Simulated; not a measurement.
This input for YbN, relaxed from a WC-type start to space group Amm2 (read at 0.02 Å) was spoiled on purpose:

```yaml
crystal:
  lattice:
    - [3.2827116216, 0.0, 0.0]
    - [-1.6413558108, 2.861714116, 0.0]
    - [0.0, 0.0, 2.9930104333]
  atoms:
    - { symbol: Yb, position: [-0.0016557926, -0.0033115851, 0.0], spin: 1.0 }
    - { symbol: "N", position: [0.6683224592, 0.3366449185, 0.5] }
basis:
  ecutwfc: 420
  ecutrho_ratio: 4
kpoints:
  mp_grid: { grid: [10, 10, 10], kspacing: 0.3 }
hamiltonian:
  xc: pbe
  hubbard: { sites: [{ species: Yb, l: f, u_eff: 6.0 }] }
scf:
  occupations: { method: gaussian, width: 0.05 }
  max_iter: 80
output:
  forces: true
  stress: true
magnetization:
  spin_polarized: true
```

Launched as:
```sh
dft run input.yaml --threads 2 --pin off --max-ram 2662MiB --backend cpu --events-out ev --progress --plain --runs-dir out
```

**Question.** What is wrong with it?

**Answer.** Both a mesh and a spacing. Against the sound input: kpoints.mp_grid.kspacing: 0.3 (the cap on iterations is only a precaution).

What the program printed:

```
Error: invalid value for `kpoints.mp_grid.kspacing`: mutually exclusive with `grid` — set one or the other
```

The input was refused before any iteration. Run time: 0.1 s on 2 threads of Arm Neoverse V2, with other jobs on the host, peak memory 0.083 GiB. The run before the change (PBE+U (U_eff = 6 eV on Yb 4f), 420 eV, 10×10×10 mesh) gave:

| run | P (GPa) | gap on the mesh (eV) | cell moment (μB) | largest force component (eV/Å) |
| --- | --- | --- | --- | --- |
| sound | -0.1 | metal | 0.99 | 0.000 |

The two runs also differ in their start: the sound one had the moments 1.03, 0.00 μB typed, and went on from the state of an earlier run.

The start was a prototype's sites filled with these elements. The Crystallography Open Database lists the compound in space group Fm-3m (rock salt), so this is a trial structure.

Of that run: With a Hubbard U or exact exchange the result depends on the state in which the open shell ends, and a lower one can't be excluded. The moments were started parallel, and the real magnetic order may be another.
